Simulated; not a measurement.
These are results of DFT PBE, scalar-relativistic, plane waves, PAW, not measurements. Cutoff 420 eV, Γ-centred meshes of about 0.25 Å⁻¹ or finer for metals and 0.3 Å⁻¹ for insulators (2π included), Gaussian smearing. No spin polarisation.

Structures of Cd₄Sb₂O, relaxed with PBE:

A.

```cif
data_structure
_symmetry_space_group_name_H-M 'I4/mmm'
_symmetry_Int_Tables_number 139
_cell_length_a 4.8278
_cell_length_b 4.8278
_cell_length_c 14.2060
_cell_angle_alpha 90.000
_cell_angle_beta 90.000
_cell_angle_gamma 90.000
_cell_volume 331.11
loop_
_atom_site_label
_atom_site_type_symbol
_atom_site_symmetry_multiplicity
_atom_site_Wyckoff_symbol
_atom_site_fract_x
_atom_site_fract_y
_atom_site_fract_z
_atom_site_occupancy
Cd1 Cd 4 c 0.00000 0.50000 0.00000 1
Cd2 Cd 4 e 0.50000 0.50000 0.33677 1
Sb1 Sb 4 e 0.00000 0.00000 0.36100 1
O1 O 2 a 0.00000 0.00000 0.00000 1
```

B.

```cif
data_structure
_symmetry_space_group_name_H-M 'I4/mmm'
_symmetry_Int_Tables_number 139
_cell_length_a 4.6257
_cell_length_b 4.6257
_cell_length_c 16.0210
_cell_angle_alpha 90.000
_cell_angle_beta 90.000
_cell_angle_gamma 90.000
_cell_volume 342.80
loop_
_atom_site_label
_atom_site_type_symbol
_atom_site_symmetry_multiplicity
_atom_site_Wyckoff_symbol
_atom_site_fract_x
_atom_site_fract_y
_atom_site_fract_z
_atom_site_occupancy
Cd1 Cd 4 d 0.50000 0.00000 0.25000 1
Cd2 Cd 4 c 0.00000 0.50000 0.00000 1
Sb1 Sb 4 e 0.00000 0.00000 0.36427 1
O1 O 2 a 0.00000 0.00000 0.00000 1
```

With PBE the energies per atom relative to A are: B −21 meV.

Problem. What do the differences become with r2SCAN (500 eV) at these PBE geometries?

Solution. The order stays B < A.

```csv
cell,group,"coarse PBE screen (meV/atom, to 10)","PBE, fine mesh (meV/atom)",r2SCAN at the PBE cell (meV/atom),r2SCAN pressure (GPa),gap PBE (eV),gap r2SCAN (eV)
A,I4/mmm,0,0,0,-2.0,0.00,0.00
B,I4/mmm,-10,-21,-11,-2.0,0.00,0.00
```

Energies count from A, gaps are read on the mesh, and pressure is positive in compression.

For metals, differences of a few meV/atom aren't resolved. These runs have no spin–orbit coupling, which can matter for Sb. With atoms moved at random, B came back. A had no clear such test and can be a saddle point.

Wall-clock times, where recorded: r2SCAN single point (2 runs, 7 atoms), 2.2 to 2.3 min each on one thread; PBE cell relaxation (2 runs, 7 atoms), 5 to 6.3 min each on one thread; PBE phonon run, 26 min on 3 threads. They ran on Arm Neoverse V2. Launch command of the longest: `dft run input.yaml --threads 3 --pin off --max-ram 7680MiB --backend cpu --events-out ev --progress --plain --runs-dir out`. The times give a sense of scale, and aren't a controlled comparison. The hosts were shared with other jobs. The program was a development build.
